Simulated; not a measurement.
Below is a relaxed structure of Al₂In₃. The cell was found from a structure generator's guess, not taken from experiment.

Level of theory: DFT PBE, scalar-relativistic, plane waves, PAW. Cutoff 420 eV, Γ-centred mesh, Gaussian smearing, no spin polarisation.

```xyz
5
Lattice="3.9323 0.0000 0.0000 0.0000 3.9323 0.0000 0.0000 0.0000 8.9089" Properties=species:S:1:pos:R:3 pbc="T T T"
Al    1.9662    0.0000    5.3145
Al    0.0000    1.9662    5.3145
In    1.9662    1.9662    1.5827
In    1.9662    1.9662    7.5054
In    0.0000    0.0000    3.0709
```

The zero of energy is the elements' standard structures at the same level; no fitted shifts are applied.

Task: What space group does it have?

Result: P4mm (No. 99). Conventional cell: a = 3.932 Å, c = 8.909 Å. Around Al lie 4 Al at 2.78 Å and 4 In at 2.94–2.98 Å; In on its first site has 5 In at 2.99–3.15 Å; around In on its second site lie 4 Al at 2.94 Å and 1 In at 2.99 Å; around In on its third site lie 4 Al at 2.98 Å, 4 In at 3.15 Å and 4 In at 3.93 Å.

Task: What is its formation energy per atom?

Result: +0.19 eV/atom. It can't be a ground state, since the elements alone are lower.

Task: Is it a metal?

Result: Yes, bands cross the Fermi level on the 8×8×4 mesh.

The last run used an 8×8×4 mesh (in the run's order of axes) for its 5-atom cell and Gaussian smearing of 0.10 eV. Symmetry constrained the relaxation, so the result can be a saddle point. Another cell of the same search, in P4_2/mnm, lies 59 meV/atom lower, so this cell isn't the stable form at this level.

Cost: 3 of the runs behind this (PBE cell relaxation; inputs of 5 to 20 atoms) took 24 to 71 s of wall time each, on 1 to 4 threads of Arm Neoverse V2. Launch command of the longest: `dft run input.yaml --threads 1 --pin off --max-ram 2560MiB --backend cpu --events-out ev --progress --plain --runs-dir out`. The hosts were shared, so the times are rough. The program was a development build.
